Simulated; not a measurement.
A single layer of LaP after relaxation:

```
La P
1.0
     4.09691    0.00000    0.00000
     0.00000    4.09691    0.00000
     0.00000    0.00000   28.00000
La P
1 1
Direct
  0.00000 0.00000 0.49999
  0.50000 0.50000 0.50001
```

Computed with DFT PBE+D3(BJ), scalar-relativistic, plane waves, PAW. Settings: cutoff 420 eV, Γ-centred mesh 10×10×1 on the computed 2-atom cell, Gaussian smearing of 0.01 eV; no spin polarisation. The sheet is isolated along c (Coulomb cut-off).

```yaml
Band_gap_on_the_sampled_k_points: 0.08 eV
Least_direct_gap: 0.08 eV (the gap is direct)
Ionisation_potential_from_the_Kohn-Sham_band_edge: 3.32 eV
Electron_affinity_from_the_Kohn-Sham_band_edge: 3.24 eV
Bader_charges_e: La1 1.65, P2 -1.65
```

Spin-orbit coupling is left out, which matters for the bands of heavy elements. Empty f levels come out too low without a Hubbard U and can form the conduction band's edge or flat bands above it. The sheet is a generated trial structure of the square type, which may not exist. Gaps are read on the k points sampled, so a band crossing between them can be missed.

Cost: the PBE+D3(BJ) single point behind this (2 atoms in its input) took 28 s of wall time on 2 threads of Intel Xeon Platinum 8488C (Sapphire Rapids), with a peak memory of 0.76 GiB. The host was shared, so the time is rough. The program was a development build.
